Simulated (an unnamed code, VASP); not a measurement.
# CoO in VASP and in the unnamed code

```xyz
4
Lattice="2.8133 0.0000 0.0000 -1.4067 2.4364 0.0000 0.0000 0.0000 4.8496" Properties=species:S:1:pos:R:3 pbc="T T T"
Co    0.0000    0.0000    0.0000
Co    0.0000    0.0000    2.4248
O     0.0000    1.6243    1.2124
O     1.4067    0.8121    3.6372
```

Alike in both runs: functional PBEsol; k mesh 18 × 18 × 10; occupations gaussian, width 0.1 eV; no spin polarisation.

The unnamed code relaxed the structure, and its values are those at the end. VASP's run is a single point on that final structure, the one shown.

```csv
,VASP,unnamed code
version,VASP 6.6.1,unnamed code
potentials or method,"VASP PAW PBE potentials, release 64 (Co, O)","scalar-relativistic, plane waves, PAW"
plane-wave cutoff (eV),520,420
valence electrons in the cell,30,46
```

The unnamed code gave:

```
gap on the k mesh at the Fermi level (eV) : none
pressure (GPa)                            : 0.0
```

Problem. Which values does VASP return?

Solution. gap on the k mesh at the Fermi level (eV): none; pressure (GPa): -0.1.

A gap of «none» marks a metal or a gap that the smearing closes. The functional is the same, so the differences come from potentials, cutoffs and numerics. The two sets of potentials don't hold the same shells in valence.

Caveats: the PAW data sets were made with another functional, which shifts forces and pressure a little (VASP); the run has no spin polarisation; semilocal functionals often make such compounds metallic where correlation or magnetic order opens a gap, which also shifts bond lengths. Spin polarisation is off, so any magnetic state and its effect on volume and gap are missing.

How long it took:

- unnamed code: 90 s of wall time on 1 thread of an Intel Xeon at 2.7 GHz, started by `dft run input.yaml --threads 1 --pin off --max-ram 2560MiB --backend cpu --events-out ev --progress --plain --runs-dir out`.

Each time is that of a single run on a shared host, so it is rough. The unnamed code's time covers its whole relaxation, of 9 steps. The unnamed code was a development build. These times show the scale of the cost.
